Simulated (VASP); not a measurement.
# HgS: band structure with revPBE

The system is HgS.

```
Hg S
1.0
     3.84237    0.00000    0.00000
    -1.92118    3.32759    0.00000
     0.00000    0.00000    3.49178
Hg S
1 1
Direct
  0.00000 0.00000 0.00000
  0.33333 0.66667 0.50000
```

The cell was built by a generator and needn't be a form met in nature.

* Program: VASP 6.6.1
* Task: band structure
* Functional: revPBE
* Potentials or basis: VASP PAW PBE potentials, release 64 (Hg, S)
* Cutoff: 520 eV
* k mesh: 8 × 8 × 8
* Occupations: fermi-dirac, width 0.05 eV
* Spin: no spin polarisation
* Further INCAR settings: ALGO = Normal; EDIFF = 1e-07; NBANDS = 16

The band gap along the path is none (metal or under the smearing width).

Levels at the corners of the path, in eV from the Fermi level:
```csv
point,band 7,band 8,band 9,band 10,band 11,band 12
Γ,-1.30,-1.17,-0.49,-0.49,6.96,6.96
M,-4.87,-1.86,0.14,1.75,5.55,8.11
M,-4.87,-1.86,0.14,1.75,5.55,8.11
K,-4.80,-3.45,0.33,3.84,5.86,6.87
K,-4.80,-3.45,0.33,3.84,5.86,6.87
Γ,-1.30,-1.17,-0.49,-0.49,6.96,6.96
Γ,-1.30,-1.17,-0.49,-0.49,6.96,6.96
A,-4.89,-0.14,-0.14,3.87,4.28,8.89
A,-4.89,-0.14,-0.14,3.87,4.28,8.89
L,-3.34,-2.85,-1.03,0.02,5.55,5.87
L,-3.34,-2.85,-1.03,0.02,5.55,5.87
H,-3.05,-2.68,-1.08,-0.59,2.63,7.40
H,-3.05,-2.68,-1.08,-0.59,2.63,7.40
A,-4.89,-0.14,-0.14,3.87,4.28,8.89
L,-3.34,-2.85,-1.03,0.02,5.55,5.87
M,-4.87,-1.86,0.14,1.75,5.55,8.11
K,-4.80,-3.45,0.33,3.84,5.86,6.87
H,-3.05,-2.68,-1.08,-0.59,2.63,7.40
```

It took 2.2 min on 1 thread of Intel(R) Xeon(R) Platinum 8488C (Sapphire Rapids) (shared host), peak memory 0.25 GiB.

Caveat: the log is that of the step along the path at fixed density, whose energy, stress, charges and moments have no meaning; spin-orbit coupling is left out, which moves the levels of the heavy elements.
